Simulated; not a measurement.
Space group P4mm (No. 99). a = 3.308 Å, b = 3.308 Å, c = 4.885 Å, α = 90.00°, β = 90.00°, γ = 90.00°
```json
{"atom": "Si", "site": "1b", "symmetry": "4mm", "x": "0.5000", "y": "0.5000", "z": "0.8354"}
{"atom": "Si", "site": "1a", "symmetry": "4mm", "x": "0.0000", "y": "0.0000", "z": "0.1497"}
{"atom": "Ni", "site": "1a", "symmetry": "4mm", "x": "0.0000", "y": "0.0000", "z": "0.6754"}
{"atom": "Pt", "site": "1b", "symmetry": "4mm", "x": "0.5000", "y": "0.5000", "z": "0.3394"}
```

Equation of state of this Si2NiPt structure (not necessarily the ground state), with shape and atoms relaxed at each volume where symmetry leaves them free. It has no gap at any of these volumes. Theory: DFT PBE, scalar-relativistic, plane waves, PAW.

Cutoff 420 eV; k points 14×14×10 on the computed 4-atom cell (Γ-centred); Gaussian smearing, width 0.10 eV; no spin polarisation.

```json
{"V (Å³/atom)": "11.763", "E − E(largest V) (meV/atom)": "71.41", "P (GPa)": "29.23"}
{"V (Å³/atom)": "12.164", "E − E(largest V) (meV/atom)": "10.26", "P (GPa)": "19.88"}
{"V (Å³/atom)": "12.565", "E − E(largest V) (meV/atom)": "-29.40", "P (GPa)": "12.04"}
{"V (Å³/atom)": "12.966", "E − E(largest V) (meV/atom)": "-51.05", "P (GPa)": "5.49"}
{"V (Å³/atom)": "13.367", "E − E(largest V) (meV/atom)": "-57.65", "P (GPa)": "-0.01"}
{"V (Å³/atom)": "13.768", "E − E(largest V) (meV/atom)": "-51.72", "P (GPa)": "-4.59"}
{"V (Å³/atom)": "14.169", "E − E(largest V) (meV/atom)": "-35.30", "P (GPa)": "-8.41"}
{"V (Å³/atom)": "14.704", "E − E(largest V) (meV/atom)": "0.00", "P (GPa)": "-12.54"}
```

Problem. Fit a third-order Birch–Murnaghan equation, E = E0 + (9V0B0/16)·[(x − 1)³B0' + (x − 1)²(6 − 4x)] with x = (V0/V)^(2/3), to E(V).

Solution. V0 = 13.37 Å³/atom, B0 = 167 GPa, B0' = 5.0.

Spin-orbit coupling is left out, which matters for the bands of heavy elements. Spin polarisation was left out, and a magnetic state may lie lower.

The cell was found from a structure generator's guess, not taken from experiment.

Cost: one of the runs behind this, the PBE cell relaxation (4 atoms in its input), needed 64 s on 4 threads of Intel Xeon at 2.7 GHz, with a peak memory of 0.7 GiB. Command: `dft run input.yaml --threads 4 --pin off --max-ram 8192MiB --backend cpu --events-out ev --progress --plain --runs-dir out`. The host was shared, and the program was a development build.
